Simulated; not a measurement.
The calculation used DFT PBE, scalar-relativistic, plane waves, PAW, and for the lanthanide a 4f-in-core norm-conserving potential. Settings: cutoff 660 eV, Γ-centred meshes spaced at most about 0.3 Å⁻¹, and about 0.25 Å⁻¹ or finer for metals (2π included), Gaussian smearing. No spin polarisation in the final relaxations.

Temperature and zero-point effects are left out.

Compare these two cells of Pr3B, each relaxed at this level.

1.

```xyz
8
Lattice="7.5134 0.0000 0.0000 -3.7567 6.5068 0.0000 0.0000 0.0000 4.3845" Properties=species:S:1:pos:R:3 pbc="T T T"
Pr    3.7567    4.0247    3.2884
Pr    2.1496    1.2410    3.2884
Pr    0.0000    2.4821    1.0961
Pr    1.6072    5.2658    1.0961
Pr   -1.6072    5.2658    1.0961
Pr    5.3639    1.2410    3.2884
B     0.0000    4.3379    3.2884
B     3.7567    2.1689    1.0961
```

2.

```xyz
4
Lattice="4.6835 0.0000 0.0000 0.0000 4.6835 0.0000 0.0000 0.0000 4.6835" Properties=species:S:1:pos:R:3 pbc="T T T"
Pr    0.0000    2.3418    2.3418
Pr    2.3418    2.3418    0.0000
Pr    2.3418    0.0000    2.3418
B     0.0000    0.0000    0.0000
```

Question: Which form is favoured at zero pressure, and by what margin per atom?

Answer: Cell 1 is lower, by 126 meV/atom. Cell 1 has space group P6_3/mmc (No. 194), 26.8 Å³/atom and no gap on its mesh; cell 2 has the Cu3Au (L1_2) type, space group Pm-3m (No. 221), 25.7 Å³/atom and no gap. Counting Pr atoms around B (those within 1.25 times the shortest such distance or 1.15 times the sum of covalent radii, 1.27 where that leaves under three), cell 1 has B 6 and cell 2 has B 12. The lower one is the more open, so pressure narrows the difference. Even the lower one lies +0.39 eV/atom against the reference forms of the elements (uncorrected), so neither is stable at this level. Both come from invented guesses.

Cells relaxed within their symmetry can be saddle points.

The lanthanide is trivalent by construction, without f bands, f moments or other valences.

Time and hardware: of two of the runs behind this (PBE cell relaxation; inputs of 4 to 8 atoms), the shorter took 62 s of wall time and the longer 4.7 min, on one thread of Arm Neoverse V2. Launch command: `dft run input.yaml --threads 1 --pin off --max-ram 2560MiB --backend cpu --events-out ev --progress --plain --runs-dir out`. The hosts were shared with other jobs. The program was a development build.
